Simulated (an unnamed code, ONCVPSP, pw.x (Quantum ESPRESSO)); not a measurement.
## Equation-of-state test of one ONCV potential (Zn)

ONCVPSP 4.0.1.1 (patched build) input, shortened (lines: element, Z, core and valence counts, functional; n l f; lmax; l rc ep ncon nbas qcut; lloc lpopt rc5 dvloc0; l nproj debl; icmod fcfact rcfact), PBEsol, scalar-relativistic:

```
  Zn 30.00    6    1  -116133      upf
    1    0    2.00
    2    0    2.00
    2    1    6.00
    3    0    2.00
    3    1    6.00
    3    2   10.00
    4    0    1.00
    2
    0    1.68    0.00    5    9    3.80
    1    2.30    0.46    3    6    3.00
    2    2.10    0.06    3    8    4.60
    4    5    1.40    0.00
    0    1    2.00
    1    2    3.70
    2    2    3.70
    1    0.50    0.00
```

In the p channel the program set the typed energies aside and used 0.050, 3.750 Ha.

Crystal test: bcc Zn in pw.x 7.5, no spin, 15³ k-points, Fermi–Dirac smearing 0.01 Ry, cutoffs 165/660 Ry. The reference is all-electron LAPW (unnamed code) with the same functional, mesh and smearing; V0 and B0 come from Birch–Murnaghan fits to the pressures at five volumes. Errors are pseudo minus all-electron; Δ is the rms difference of the E(V) curves that follow from these fits, minima aligned, over ±6 % about the mean V0. Mesh and smearing are coarse, so the numbers serve the comparison and aren't converged zero-temperature values; the lattice is a test structure that the element need not adopt.

| V (Å³/atom) | P all-electron (GPa) | P pseudo (GPa) |
| --- | --- | --- |
| 13.448 | 6.17 | 5.82 |
| 13.802 | 3.40 | 3.40 |
| 14.156 | 1.02 | 1.29 |
| 14.510 | -1.02 | -0.55 |
| 14.864 | -2.76 | -2.14 |

All-electron: a0 = 3.060 Å (V0 = 14.33 Å³/atom), B0 = 82.5 GPa.

Pseudopotential: mean pressure error (GPa): +0.20; a0 (Å): 3.065; a0 error (%): +0.17; B0 error (%): -12.0; Δ (meV/atom): 1.3. This is a poor potential for the solid. The generator flags a localised state at positive energy (s at 1 eV).

Q: At the middle volume, how do free energy and pressure move when the wave cutoff is lowered (ecutrho kept at four times it)?

A:

```
cutoff (Ry)  shift of F (meV/atom)  shift of P (GPa)
         74                  +31.5             +0.16
         99                  +21.3             +0.04
        132                  +10.7             -0.19
```

Input at the middle volume:

```
&control
  calculation='scf', prefix='x', pseudo_dir='./', outdir='./tmp', tstress=.true., disk_io='low'
/
&system
  ibrav=0, nat=1, ntyp=1, ecutwfc=165, ecutrho=660, nbnd=8,
  occupations='smearing', smearing='fd', degauss=0.01
/
&electrons
  conv_thr=1e-09, mixing_beta=0.4, electron_maxstep=70
/
ATOMIC_SPECIES
Zn 1.0 Zn.UPF
CELL_PARAMETERS angstrom
  -1.52391305 1.52391305 1.52391305
  1.52391305 -1.52391305 1.52391305
  1.52391305 1.52391305 -1.52391305
ATOMIC_POSITIONS crystal
Zn 0.0000 0.0000 0.0000
K_POINTS automatic
15 15 15 0 0 0
```

```bash
pw.x < Zn.scf.in > Zn.scf.out
```

Lines of the output:

```
Message from routine setup:
     using ibrav=0 with symmetry is DISCOURAGED, use correct ibrav instead
     lattice parameter (alat)  =       4.9879  a.u.
     unit-cell volume          =      95.5294 (a.u.)^3
     number of electrons       =         2.00
     number of Kohn-Sham states=            8
     kinetic-energy cutoff     =     165.0000  Ry
     charge density cutoff     =     660.0000  Ry
     scf convergence threshold =      1.0E-09
     Exchange-correlation= PBESOL
     number of k points=   120  Fermi-Dirac smearing, width (Ry)=  0.0100
     iteration #  1     ecut=   165.00 Ry     beta= 0.40
     total energy              =      -2.87175041 Ry
     estimated scf accuracy    <       0.01032632 Ry
     iteration #  2     ecut=   165.00 Ry     beta= 0.40
     total energy              =      -2.87098854 Ry
     estimated scf accuracy    <       0.00361118 Ry
     iteration #  3     ecut=   165.00 Ry     beta= 0.40
     total energy              =      -2.87104406 Ry
     estimated scf accuracy    <       0.00000059 Ry
     iteration #  4     ecut=   165.00 Ry     beta= 0.40
     c_bands:  3 eigenvalues not converged
     c_bands:  1 eigenvalues not converged
     c_bands:  1 eigenvalues not converged
     total energy              =      -2.87105482 Ry
     estimated scf accuracy    <       0.00000031 Ry
     iteration #  5     ecut=   165.00 Ry     beta= 0.40
     c_bands:  1 eigenvalues not converged
     total energy              =      -2.87105482 Ry
     estimated scf accuracy    <       0.00000008 Ry
     iteration #  6     ecut=   165.00 Ry     beta= 0.40
     total energy              =      -2.87105482 Ry
     estimated scf accuracy    <          1.4E-09 Ry
     iteration #  7     ecut=   165.00 Ry     beta= 0.40
     the Fermi energy is     5.4552 ev
!    total energy              =      -2.87105482 Ry
     estimated scf accuracy    <          1.2E-12 Ry
     smearing contrib. (-TS)   =      -0.00115851 Ry
     The total energy is F=E-TS. E is the sum of the following terms:
     one-electron contribution =       1.62755706 Ry
     hartree contribution      =       0.00412118 Ry
     xc contribution           =      -1.97413453 Ry
     ewald contribution        =      -2.52744001 Ry
     convergence has been achieved in   7 iterations
          total   stress  (Ry/bohr**3)                   (kbar)     P=       12.88
```

The run at the middle volume (120 k-points, 7 iterations) took about 2.1 min on one core of a shared host (Neoverse-N1, 64 threads, 124 GiB, load 56).
